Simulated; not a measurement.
A strain series on HfS2 (1T monolayer) with r2SCAN; the unstrained cell is the r2SCAN minimum. Spin-unpolarised throughout. Whether this structure exists isn't addressed.

Input of the unstrained run:
```yaml
crystal:
  lattice:
    - [3.6489762758, 0.0, 0.0]
    - [-1.8244881379, 3.1601061526, 0.0]
    - [0.0, 0.0, 30.4302746848]
  atoms:
    - { symbol: Hf, position: [0.0, 0.0, 0.2957580927] }
    - { symbol: S, position: [0.3333333333, 0.6666666667, 0.342801099] }
    - { symbol: S, position: [0.6666666667, 0.3333333333, 0.2487150864] }
  periodic: [true, true, false]
kpoints:
  mp_grid: { grid: [12, 12, 1] }
  band_path:
    path:
      - [0.0, 0.0, 0.0]
      - [0.5, 0.0, 0.0]
      - [0.3333333333, 0.3333333333, 0.0]
      - [0.0, 0.5, 0.0]
    npoints: 1
hamiltonian:
  xc: r2scan
scf:
  occupations: { method: fixed }
  n_extra_bands: 4
output:
  forces: true
  stress: true
  eigenvalues: true
```

Its main results, and the levels near the gap at the points of the path (eV from the Fermi energy, bands numbered from 0, names kept under strain):
```
Crystal: 3 atoms, lattice volume = 350.896 Å³
Basis set: ecut = 500 eV, 8991 PW (Γ)
Symmetry: 12 space group operations
Space group: P-3m1 (ITA 164)
k-points: 19 of 144
Free energy (F): -17550.059445 eV
Fermi energy:    -6.733858 eV
--- Forces (eV/Å), atoms counted from 1 ---
  atom   1  Hf      0.00000      0.00000      0.00000
  atom   2  S       0.00000      0.00000      0.00094
  atom   3  S       0.00000      0.00000    -0.00094
--- 2D stress c σ (N/m, compression-positive) ---
       -0.007847       0.000000       0.000000
        0.000000      -0.007847       0.000000
        0.000000       0.000000       0.000000
  P = ½ c Tr σ = -0.0078 N/m
```
```tsv
point	band_16	band_17	band_18	band_19	band_20	band_21
Γ	-0.807	0.000	0.000	2.420	2.420	3.309
M	-2.249	-1.259	-1.115	1.693	4.500	4.576
K	-1.844	-1.844	-1.776	3.167	4.077	4.077
(0,1/2,0)	-2.249	-1.259	-1.115	1.693	4.500	4.576
```

Uniaxial -0.5 % along x, other directions held. The input changes in these blocks:
```yaml
crystal:
  lattice:
    - [3.6307313944, 0.0, 0.0]
    - [-1.8153656972, 3.1601061526, 0.0]
    - [0.0, 0.0, 30.4302746848]
  atoms:
    - { symbol: Hf, position: [0.0, 0.0, 0.2957580927] }
    - { symbol: S, position: [0.3330408966, 0.6660817933, 0.3429372415] }
    - { symbol: S, position: [0.6669591034, 0.3339182067, 0.2485789439] }
  periodic: [true, true, false]
```

```
Crystal: 3 atoms, lattice volume = 349.142 Å³
Basis set: ecut = 500 eV, 8975 PW (Γ)
Symmetry: 4 space group operations
Space group: C2/m (ITA 12)
k-points: 43 of 144
Free energy (F): -17550.058686 eV
Fermi energy:    -6.699773 eV
--- Forces (eV/Å), atoms counted from 1 ---
  atom   1  Hf      0.00000      0.00000      0.00000
  atom   2  S       0.00000    -0.00262    -0.00024
  atom   3  S       0.00000      0.00262      0.00024
--- 2D stress c σ (N/m, compression-positive) ---
        0.437497       0.000000       0.000000
        0.000000       0.065392       0.000000
        0.000000       0.000000       0.000000
  P = ½ c Tr σ = 0.2514 N/m
```
```tsv
point	band_16	band_17	band_18	band_19	band_20	band_21
Γ	-0.852	-0.029	0.000	2.379	2.420	3.271
M	-2.300	-1.293	-1.141	1.648	4.498	4.611
K	-1.898	-1.875	-1.815	3.164	4.043	4.066
(0,1/2,0)	-2.294	-1.310	-1.103	1.643	4.496	4.586
```

r2SCAN: the gap goes from 1.693 to 1.643 eV (-0.050 eV); with r2SCAN the top three valence levels at Γ, grouped 2+1 from the top over 807 meV, become 1+1+1 over 852 meV.

Another run changes these blocks:
```yaml
crystal:
  lattice:
    - [3.7949353268, 0.0, 0.0]
    - [-1.8974676634, 3.2865103987, 0.0]
    - [0.0, 0.0, 30.4302746848]
  atoms:
    - { symbol: Hf, position: [0.0, 0.0, 0.2957580927] }
    - { symbol: S, position: [0.3333333333, 0.6666666667, 0.3405885507] }
    - { symbol: S, position: [0.6666666667, 0.3333333333, 0.2509276347] }
  periodic: [true, true, false]
output:
  forces: true
  stress: true
  eigenvalues: true
  write_density: true
  write_potential: true
  elf: true
  volumetric_format: npy
```

```
Crystal: 3 atoms, lattice volume = 379.529 Å³
Basis set: ecut = 500 eV, 9519 PW (Γ)
Symmetry: 12 space group operations
Space group: P-3m1 (ITA 164)
k-points: 19 of 144
Free energy (F): -17549.949090 eV
Fermi energy:    -6.981047 eV
--- Forces (eV/Å), atoms counted from 1 ---
  atom   1  Hf      0.00000      0.00000      0.00000
  atom   2  S       0.00000      0.00000      0.00360
  atom   3  S       0.00000      0.00000    -0.00360
--- 2D stress c σ (N/m, compression-positive) ---
       -3.517466       0.000000       0.000000
        0.000000      -3.517466       0.000000
        0.000000       0.000000       0.000000
  P = ½ c Tr σ = -3.5175 N/m
```
```tsv
point	band_16	band_17	band_18	band_19	band_20	band_21
Γ	-0.388	0.000	0.000	2.484	2.484	3.526
M	-1.740	-1.151	-0.882	2.130	4.060	4.205
K	-1.432	-1.426	-1.426	2.999	4.104	4.104
(0,1/2,0)	-1.740	-1.151	-0.882	2.130	4.060	4.205
```

Task: Which strain is this, and what did it do?

Result: In-plane biaxial +4.0 %, atoms relaxed again. r2SCAN: the gap goes from 1.693 to 2.130 eV (+0.437 eV); with r2SCAN the top three valence levels at Γ, grouped 2+1 from the top over 807 meV, become 2+1 over 388 meV.

In-plane biaxial +2.0 %. The input changes in these blocks:
```yaml
crystal:
  lattice:
    - [3.7219558013, 0.0, 0.0]
    - [-1.8609779007, 3.2233082757, 0.0]
    - [0.0, 0.0, 30.4302746848]
  atoms:
    - { symbol: Hf, position: [0.0, 0.0, 0.2957580927] }
    - { symbol: S, position: [0.3333333333, 0.6666666667, 0.3417197496] }
    - { symbol: S, position: [0.6666666667, 0.3333333333, 0.2497964358] }
  periodic: [true, true, false]
output:
  forces: true
  stress: true
  eigenvalues: true
  write_density: true
  write_potential: true
  elf: true
  volumetric_format: npy
```

```
Crystal: 3 atoms, lattice volume = 365.072 Å³
Basis set: ecut = 500 eV, 9255 PW (Γ)
Symmetry: 12 space group operations
Space group: P-3m1 (ITA 164)
k-points: 19 of 144
Free energy (F): -17550.030555 eV
Fermi energy:    -6.871980 eV
--- Forces (eV/Å), atoms counted from 1 ---
  atom   1  Hf      0.00000      0.00000      0.00000
  atom   2  S       0.00000      0.00000      0.00049
  atom   3  S       0.00000      0.00000    -0.00049
--- 2D stress c σ (N/m, compression-positive) ---
       -1.916037       0.000000       0.000000
        0.000000      -1.916037       0.000000
        0.000000       0.000000       0.000000
  P = ½ c Tr σ = -1.9160 N/m
```
```tsv
point	band_16	band_17	band_18	band_19	band_20	band_21
Γ	-0.583	0.000	0.000	2.457	2.457	3.448
M	-1.984	-1.128	-1.066	1.927	4.310	4.351
K	-1.628	-1.628	-1.597	3.080	4.109	4.109
(0,1/2,0)	-1.984	-1.128	-1.066	1.927	4.310	4.351
```

r2SCAN: the gap goes from 1.693 to 1.927 eV (+0.234 eV); with r2SCAN the top three valence levels at Γ, grouped 2+1 from the top over 807 meV, become 2+1 over 583 meV.

Another run changes these blocks:
```yaml
crystal:
  lattice:
    - [3.5395069875, 0.0, 0.0]
    - [-1.7697534938, 3.0653029681, 0.0]
    - [0.0, 0.0, 30.4302746848]
  atoms:
    - { symbol: Hf, position: [0.0, 0.0, 0.2957580927] }
    - { symbol: S, position: [0.3333333333, 0.6666666667, 0.3443645035] }
    - { symbol: S, position: [0.6666666667, 0.3333333333, 0.2471516819] }
  periodic: [true, true, false]
```

```
Crystal: 3 atoms, lattice volume = 330.158 Å³
Basis set: ecut = 500 eV, 8391 PW (Γ)
Symmetry: 12 space group operations
Space group: P-3m1 (ITA 164)
k-points: 19 of 144
Free energy (F): -17549.988486 eV
Fermi energy:    -6.468991 eV
--- Forces (eV/Å), atoms counted from 1 ---
  atom   1  Hf      0.00000      0.00000      0.00000
  atom   2  S       0.00000      0.00000      0.00039
  atom   3  S       0.00000      0.00000    -0.00039
--- 2D stress c σ (N/m, compression-positive) ---
        3.509126       0.000000       0.000000
        0.000000       3.509126       0.000000
        0.000000       0.000000       0.000000
  P = ½ c Tr σ = 3.5091 N/m
```
```tsv
point	band_16	band_17	band_18	band_19	band_20	band_21
Γ	-1.204	0.000	0.000	2.341	2.341	2.968
M	-2.654	-1.568	-1.116	1.276	4.729	5.002
K	-2.195	-2.195	-2.083	3.314	3.938	3.938
(0,1/2,0)	-2.654	-1.568	-1.116	1.276	4.729	5.002
```

Task: Which strain is this, and what did it do?

Result: In-plane biaxial -3.0 %, atoms relaxed again. r2SCAN: the gap goes from 1.693 to 1.276 eV (-0.417 eV); with r2SCAN the top three valence levels at Γ, grouped 2+1 from the top over 807 meV, become 2+1 over 1204 meV.

Spin-orbit coupling is left out, which matters wherever the heavy atoms make up the band edges.

For some runs the program warns that the potential is rough where the density is thin, which bears on empty states near the vacuum.

The splittings at Γ are without spin-orbit coupling, which regroups them where it is of like size.

Cost: 5 timed runs behind this (r2SCAN single point; inputs of 3 atoms) took 7.1 to 14 s of wall time each (median 8.4 s), on 4 threads of Arm Neoverse V2. Launch command: `dft run input.yaml --threads 4 --pin off --max-ram 5529MiB --backend cpu --events-out ev --progress --plain --runs-dir out`. The hosts were shared with other jobs. The program was a development build.
